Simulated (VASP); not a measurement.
CsRe:

```xyz
2
Lattice="0.0000 3.4223 3.4223 3.4223 0.0000 3.4223 3.4223 3.4223 0.0000" Properties=species:S:1:pos:R:3 pbc="T T T"
Cs    1.7112    1.7112    1.7112
Re    3.4223    3.4223    3.4223
```

The cell was built by a generator and needn't be a form met in nature.

Base run:

```yaml
Program: VASP 6.6.1
Functional: BLYP
Potentials_or_basis: VASP PAW PBE potentials, release 64 (Cs_sv, Re)
Cutoff: 520 eV
k_mesh: 7 × 7 × 7
Occupations: fermi-dirac, width 0.05 eV
Spin: no spin polarisation
```

Its results: pressure 2.2 GPa.

**Question.** The run is repeated on the same cell with these changes: functional from BLYP to PBE. What comes out?

**Answer.** Pressure -0.8 GPa.

PBE binds more tightly than BLYP, so the same cell stands under less pressure.

Caveats: the PAW data sets were made with another functional, which shifts forces and pressure a little (some runs).

Time and hardware: of two timed runs behind this (inputs of 2 atoms), the shorter needed 82 s of wall time and the longer 1.8 min, on one MPI rank of Intel Xeon Platinum 8259CL (Skylake/Cascade Lake). The hosts were shared with other jobs.
